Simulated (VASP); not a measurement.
# Zn5HO5 in VASP: single point with PBE

Aim: the single point of Zn5HO5 with PBE.

Program: VASP 6.6.1. These are calculated values, not measurements. Logs are shortened: lines on timing, memory, paths and dates and some standing lists are left out, and cuts for length are marked.

## Step 1: The slab as given

The cell holds a slab with vacuum, 22 atoms: a = 3.250 Å, b = 5.210 Å, c = 28.697 Å, α = 90.00°, β = 90.00°, γ = 90.00°.

The cell was built by a generator and needn't be a form met in nature.

## Step 2: Single point, PBE

The input, INCAR:

```
ALGO = Fast
DIPOL = 0.5 0.5 0.502
EDIFF = 1E-6
ENCUT = 520
GGA = PE
IDIPOL = 3
ISIF = 2
ISMEAR = 0
LASPH = T
LCHARG = F
LDIPOL = T
LREAL = Auto
LWAVE = F
NBANDS = 108
NELM = 100
PREC = Accurate
SIGMA = 0.05
```

The input, KPOINTS:

```
k-points
0
Gamma
  8 5 1
```

The input, POSCAR:

```
Zn5HO5
1.0
    3.2500000000      0.0000000000      0.0000000000
    0.0000000000      5.2100000000      0.0000000000
    0.0000000000      0.0000000000     28.6965244366
Zn O H
10 10 2
Direct
    0.0000000000      0.0000000000      0.2613556919
    0.5000000000      0.5000000000      0.2940493441
    0.5000000000      0.0098509046      0.3609345675
    0.0000000000      0.5053524143      0.3948976039
    0.0000000000      0.0070096107      0.4605684965
    0.5000000000      0.5059716582      0.4952499529
    0.5000000000      0.0080053703      0.5605785450
    0.0000000000      0.5049310868      0.5962907100
    0.0000000000      0.0146303190      0.6596587770
    0.5000000000      0.4695354821      0.7035239093
    0.0000000000      0.3800000000      0.2613556919
    0.5000000000      0.8800000000      0.2940493441
    0.5000000000      0.3893194301      0.3616821795
    0.0000000000      0.8896695457      0.3941948331
    0.0000000000      0.3900485922      0.4611936739
    0.5000000000      0.8901392062      0.4947045848
    0.5000000000      0.3909204310      0.5613077511
    0.0000000000      0.8900605955      0.5951342566
    0.0000000000      0.3918115181      0.6617530093
    0.5000000000      0.8726045636      0.6945184224
    0.5000000000      0.9674178965      0.7241537931
    0.5000000000      0.3337070934      0.7519843505
```

Potentials or basis: VASP PAW PBE potentials, release 64 (Zn, O, H).

Command:

```sh
cat potpaw_PBE.64/Zn/POTCAR potpaw_PBE.64/O/POTCAR potpaw_PBE.64/H/POTCAR > POTCAR
mpirun -np 1 vasp_std > vasp.out
```

OUTCAR:

```text
EDIFF = 1E-6
   ENCUT = 520
   GGA = PE
   ISIF = 2
   ISMEAR = 0
   LASPH = T
   LREAL = Auto
   NELM = 100
   PREC = Accurate

 ion  position               nearest neighbor table
   1  0.000  0.000  0.261-  12 1.98  12 1.98  11 1.98
   2  0.500  0.500  0.294-  11 1.98  11 1.98  12 1.98  13 2.02
   3  0.500  0.010  0.361-  13 1.98  14 1.99  14 1.99  12 2.04
   4  0.000  0.505  0.395-  13 1.98  13 1.98  15 2.00  14 2.00
   5  0.000  0.007  0.461-  16 1.99  16 1.99  15 2.00  14 2.00
   6  0.500  0.506  0.495-  17 1.99  15 1.99  15 1.99  16 2.00
   7  0.500  0.008  0.561-  16 1.99  17 2.00  18 2.00  18 2.00
   8  0.000  0.505  0.596-  19 1.97  17 2.00  17 2.00  18 2.01
   9  0.000  0.015  0.660-  18 1.96  19 1.97  20 2.05  20 2.05
  10  0.500  0.470  0.704-  22 1.56  19 2.06  19 2.06  20 2.12
  11  0.000  0.380  0.261-   2 1.98   2 1.98   1 1.98
  12  0.500  0.880  0.294-   1 1.98   1 1.98   2 1.98   3 2.04
  13  0.500  0.389  0.362-   3 1.98   4 1.98   4 1.98   2 2.02
  14  0.000  0.890  0.394-   3 1.99   3 1.99   5 2.00   4 2.00
  15  0.000  0.390  0.461-   6 1.99   6 1.99   4 2.00   5 2.00
  16  0.500  0.890  0.495-   7 1.99   5 1.99   5 1.99   6 2.00
  17  0.500  0.391  0.561-   6 1.99   7 2.00   8 2.00   8 2.00
  18  0.000  0.890  0.595-   9 1.96   7 2.00   7 2.00   8 2.01
  19  0.000  0.392  0.662-   9 1.97   8 1.97  10 2.06  10 2.06
  20  0.500  0.873  0.695-  21 0.98   9 2.05   9 2.05  10 2.12
  21  0.500  0.967  0.724-  20 0.98
  22  0.500  0.334  0.752-  10 1.56

  LATTYP: Found a simple orthorhombic cell.
 ALAT       =     3.2500000000
 B/A-ratio  =     1.6030769231
 C/A-ratio  =     8.8296998266

  Lattice vectors:

 A1 = (   3.2500000000,   0.0000000000,   0.0000000000)
 A2 = (   0.0000000000,   5.2100000000,   0.0000000000)
 A3 = (   0.0000000000,   0.0000000000,  28.6965244366)

Analysis of symmetry for initial positions (statically):
=====================================================================
 Subroutine PRICEL returns:
 Original cell was already a primitive cell.

 Routine SETGRP: Setting up the symmetry group for a
 simple orthorhombic supercell.

 Subroutine GETGRP returns: Found  2 space group operations
 (whereof  2 operations were pure point group operations)
 out of a pool of  8 trial point group operations.

The static configuration has the point symmetry C_1h.

Analysis of symmetry for dynamics (positions and initial velocities):
=====================================================================
 Subroutine PRICEL returns:
 Original cell was already a primitive cell.

 Routine SETGRP: Setting up the symmetry group for a
 simple orthorhombic supercell.

 Subroutine GETGRP returns: Found  2 space group operations
 (whereof  2 operations were pure point group operations)
 out of a pool of  8 trial point group operations.

The dynamic configuration has the point symmetry C_1h.

 Subroutine INISYM returns: Found  2 space group operations
 (whereof  2 operations are pure point group operations),
 and found     1 'primitive' translations

----------------------------------------------------------------------------------------

                                     Primitive cell

  volume of cell :     485.9039

  direct lattice vectors                    reciprocal lattice vectors
     3.250000000  0.000000000  0.000000000     0.307692308  0.000000000  0.000000000
     0.000000000  5.210000000  0.000000000     0.000000000  0.191938580  0.000000000
     0.000000000  0.000000000 28.696524437     0.000000000  0.000000000  0.034847426

  length of vectors
     3.250000000  5.210000000 28.696524437     0.307692308  0.191938580  0.034847426

  position of ions in fractional coordinates (direct lattice)
     0.000000000  0.000000000  0.261355692
     0.500000000  0.500000000  0.294049344
     0.500000000  0.009850905  0.360934568
     0.000000000  0.505352414  0.394897604
     0.000000000  0.007009611  0.460568497
     0.500000000  0.505971658  0.495249953
[... 14 lines left out ...]
     0.500000000  0.967417897  0.724153793
     0.500000000  0.333707093  0.751984351

  ion indices of the primitive-cell ions
   primitive index   ion index
                 1           1
                 2           2
                 3           3
                 4           4
                 5           5
                 6           6
[... 14 lines left out ...]
                21          21
                22          22

----------------------------------------------------------------------------------------

 KPOINTS: k-points

Automatic generation of k-mesh.
 Grid dimensions read from file:
 generate k-points for:    8    5    1

 Generating k-lattice:

  Cartesian coordinates                     Fractional coordinates (reciprocal lattice)
     0.038461538  0.000000000  0.000000000     0.125000000  0.000000000  0.000000000
     0.000000000  0.038387716  0.000000000     0.000000000  0.200000000  0.000000000
     0.000000000  0.000000000  0.034847426     0.000000000  0.000000000  1.000000000

  Length of vectors
     0.038461538  0.038387716  0.034847426

  Shift w.r.t. Gamma in fractional coordinates (k-lattice)
     0.000000000  0.000000000  0.000000000

 Subroutine IBZKPT returns following result:
 ===========================================

 Found     15 irreducible k-points:

 Following reciprocal coordinates:
            Coordinates               Weight
  0.000000  0.000000  0.000000      1.000000
  0.125000  0.000000  0.000000      2.000000
  0.250000  0.000000  0.000000      2.000000
  0.375000  0.000000  0.000000      2.000000
  0.500000  0.000000  0.000000      1.000000
  0.000000  0.200000  0.000000      2.000000
  0.125000  0.200000  0.000000      4.000000
  0.250000  0.200000  0.000000      4.000000
  0.375000  0.200000  0.000000      4.000000
  0.500000  0.200000  0.000000      2.000000
  0.000000  0.400000  0.000000      2.000000
  0.125000  0.400000  0.000000      4.000000
  0.250000  0.400000  0.000000      4.000000
  0.375000  0.400000  0.000000      4.000000
  0.500000  0.400000  0.000000      2.000000
   k-points           NKPTS =     15   k-points in BZ     NKDIM =     15   number of bands    NBANDS=    108
   number of dos      NEDOS =    301   number of ions     NIONS =     22
   total plane-waves  NPLWV = 207360
   dimension x,y,z NGX =    24 NGY =   40 NGZ =  216
   dimension x,y,z NGXF=    48 NGYF=   80 NGZF=  432
   ions per type =              10  10   2
   NGX,Y,Z   is equivalent  to a cutoff of  12.28, 12.76, 12.51 a.u.
   NGXF,Y,Z  is equivalent  to a cutoff of  24.55, 25.53, 25.03 a.u.
 SYSTEM =  unknown system
   PREC   = accura    normal or accurate (medium, high low for compatibility)
   ISTART =      0    job   : 0-new  1-cont  2-samecut
   ICHARG =      2    charge: 1-file 2-atom 10-const
   ISPIN  =      1    spin polarized calculation?
   LNONCOLLINEAR =      F non collinear calculations
   LSORBIT =      F    spin-orbit coupling
   LASPH  =      T    aspherical Exc in radial PAW
   ENCUT  =  520.0 eV  38.22 Ry    6.18 a.u.   6.04  9.69 53.36*2*pi/ulx,y,z
   NELM   =    100;   NELMIN=  2; NELMDL= -5     # of ELM steps
   EDIFF  = 0.1E-05   stopping-criterion for ELM
   LREAL  =      T    real-space projection
   EDIFFG = 0.1E-04   stopping-criterion for IOM
   NSW    =      0    number of steps for IOM
   IBRION =     -1    ionic relax: 0-MD 1-quasi-New 2-CG
   NFREE  =      0    steps in history (QN), initial steepest desc. (CG)
   ISIF   =      2    stress and relaxation
   ISYM   =      2    0-nonsym 1-usesym 2-fastsym
   POTIM  = 0.5000    time-step for ionic-motion
   TEBEG  =    0.0;   TEEND  =   0.0 temperature during run
   PSTRESS=    0.0 pullay stress
   NELECT =     182.0000    total number of electrons
   NUPDOWN=      -1.0000    fix difference up-down
   EMIN   =  10.00;   EMAX   =-10.00  energy-range for DOS
   EFERMI =   0.00;   METHOD = LEGACY
   ISMEAR =     0;   SIGMA  =   0.05  broadening in eV -4-tet -1-fermi 0-gaus
   EFERMI_NEDOS =   21; number of points for ismear=-14 and -15
   IALGO  =     68    algorithm
   IMIX   =      4    mixing-type and parameters
     AMIX     =   0.40;   BMIX     =  1.00
     AMIX_MAG =   1.60;   BMIX_MAG =  1.00
  volume/ion in A,a.u.               =      22.09       149.05
  Fermi-wavevector in a.u.,A,eV,Ry     =   1.180090  2.230047 18.947645  1.392613
  Thomas-Fermi vector in A             =   2.316389
   LORBIT       =      0    0 simple, 1 ext, 2 COOP (PROOUT), +10 PAW based schemes
   GGA     = PE    functional components
   LHFCALC =     F    Hartree Fock is set to
   AEXX    =    0.0000 exact exchange contribution
   IVDW    =     0    specifies the selected vdW correction
   LEPSILON=     F    determine dielectric tensor
   LRPA    =     F    only Hartree local field effects (RPA)
 non-spin polarized calculation
 RMM-DIIS sequential band-by-band and
 Gauss-broadening in eV      SIGMA  =   0.05
  energy-cutoff  :      520.00
  volume of cell :      485.90
 maximum number of plane-waves:     13134
   NGX = 13   NGY = 19   NGZ =107

 dipolmoment           0.000000      0.000000     -0.000066 electrons x Angstroem

 number of electron     182.0000082 magnetization

 dipolmoment           0.000000      0.000000      0.112905 electrons x Angstroem

 Free energy of the ion-electron system (eV)
  ---------------------------------------------------
  ext. energy  EPLUGINS =         0.00000000
  ---------------------------------------------------
  free energy    TOTEN  =       -94.33917108 eV

  energy without entropy =      -94.33917108  energy(sigma->0) =      -94.33917108

 E-fermi :  -1.9104     XC(G=0):  -6.0828

 val. band max:       -2.1303399194   @ k =   0.0000   0.0000   0.0000
 cond. band min:      -1.4685894009   @ k =   0.0000   0.0000   0.0000
 fundamental gap:      0.6617505185
 Fermi energy:        -1.9103614789

 k-point     1 :       0.0000    0.0000    0.0000
  band No.  band energies     occupation
      1     -21.8504      2.00000
      2     -20.3087      2.00000
      3     -20.1992      2.00000
      4     -20.0131      2.00000
      5     -19.8002      2.00000
      6     -19.5864      2.00000
[... 95 lines left out ...]
    102       4.1711      0.00000
    103       4.5252      0.00000

 k-point     2 :       0.1250    0.0000    0.0000
  band No.  band energies     occupation
      1     -21.8249      2.00000
      2     -20.2555      2.00000
      3     -20.1506      2.00000
      4     -19.9725      2.00000
      5     -19.7669      2.00000
      6     -19.5622      2.00000
[... 1367 lines left out ...]
    102       4.7797      0.00000
    103       5.1048      0.00000

 k-point    15 :       0.5000    0.4000    0.0000
  band No.  band energies     occupation
      1     -21.6656      2.00000
      2     -19.9122      2.00000
      3     -19.6603      2.00000
      4     -19.6150      2.00000
      5     -19.5908      2.00000
      6     -19.5174      2.00000
[... 95 lines left out ...]
    102       4.4884      0.00000
    103       5.3537      0.00000
 [bands above 103 left out]

------------------------ aborting loop because EDIFF is reached ----------------------------------------

 vacuum level on the upper side and lower side of the slab       (xc-potential included)         0.518        -0.611

  FORCE on cell =-STRESS in cart. coord.  units (eV):
  Direction    XX          YY          ZZ          XY          YZ          ZX
  --------------------------------------------------------------------------------------
  -------------------------------------------------------------------------------------
  Total        3.2174804      2.3109457      0.2225534      0.0000000     -0.5896782      0.0000000
  in kB       10.6090404      7.6199117      0.7338284      0.0000000     -1.9443537      0.0000000
  external PRESSURE =       6.3209268 kB  Pullay stress =       0.0000000 kB

 VOLUME and BASIS-vectors are now :
 -----------------------------------------------------------------------------
  energy-cutoff  :      520.00
  volume of cell :      485.90
      direct lattice vectors                 reciprocal lattice vectors
     3.250000000  0.000000000  0.000000000     0.307692308  0.000000000  0.000000000
     0.000000000  5.210000000  0.000000000     0.000000000  0.191938580  0.000000000
     0.000000000  0.000000000 28.696524437     0.000000000  0.000000000  0.034847426

 POSITION                                       TOTAL-FORCE (eV/Angst)
 -----------------------------------------------------------------------------------
      0.00000      0.00000      7.50000         0.000000      1.239782      0.967566
      1.62500      2.60500      8.43819         0.000000     -0.722526     -0.514283
      1.62500      0.05132     10.35757         0.000000     -0.012060     -0.018122
      0.00000      2.63289     11.33219         0.000000      0.002368      0.006485
      0.00000      0.03652     13.21672         0.000000     -0.006306     -0.007146
      1.62500      2.63611     14.21195         0.000000     -0.000445      0.000460
[... 14 lines left out ...]
      1.62500      5.04025     20.78070         0.000000      0.046143      0.084658
      1.62500      1.73861     21.57934         0.000000     -0.010131      0.013973
 -----------------------------------------------------------------------------------
    total drift:                                0.000000      0.024570     -0.000025

  FREE ENERGIE OF THE ION-ELECTRON SYSTEM (eV)
  ---------------------------------------------------
  free  energy   TOTEN  =       -94.3391710805 eV

  energy  without entropy=      -94.3391710805  energy(sigma->0) =      -94.33917108

 vacuum level on the upper side and lower side of the slab         4.140         2.966
```

Wall time 16 min (1 thread of AMD EPYC 9R45 (Zen 5), shared host); peak memory 0.75 GiB.

Results:

```
Free energy            : -94.3392 eV
Largest force          : 1.573 eV/Å
Band gap on the k mesh : 0.66 eV, direct
```

Forces on the atoms (eV/Å):
```
Zn   0.000  1.240  0.968
Zn   0.000 -0.723 -0.514
Zn   0.000 -0.012 -0.018
Zn   0.000  0.002  0.006
Zn   0.000 -0.006 -0.007
Zn   0.000  0.000  0.000
Zn   0.000 -0.008 -0.004
Zn   0.000 -0.001 -0.005
Zn   0.000 -0.019  0.014
Zn   0.000 -0.006  0.028
O    0.000 -0.623  0.026
O    0.000  0.100 -0.566
O    0.000  0.016 -0.014
O    0.000 -0.001  0.006
O    0.000  0.005 -0.002
O    0.000  0.002  0.000
O    0.000  0.012  0.004
O    0.000 -0.006 -0.011
O    0.000  0.040  0.023
O    0.000 -0.049 -0.033
H    0.000  0.046  0.085
H    0.000 -0.010  0.014
```

Levels at points of the mesh, in eV from the valence-band top:
```tsv
k point	band 89	band 90	band 91	band 92	band 93	band 94
(0.00, 0.00, 0.00)	-0.39	-0.30	0.00	0.66	1.50	2.53
(0.50, 0.00, 0.00)	-1.19	-0.67	-0.43	3.47	5.04	5.37
```
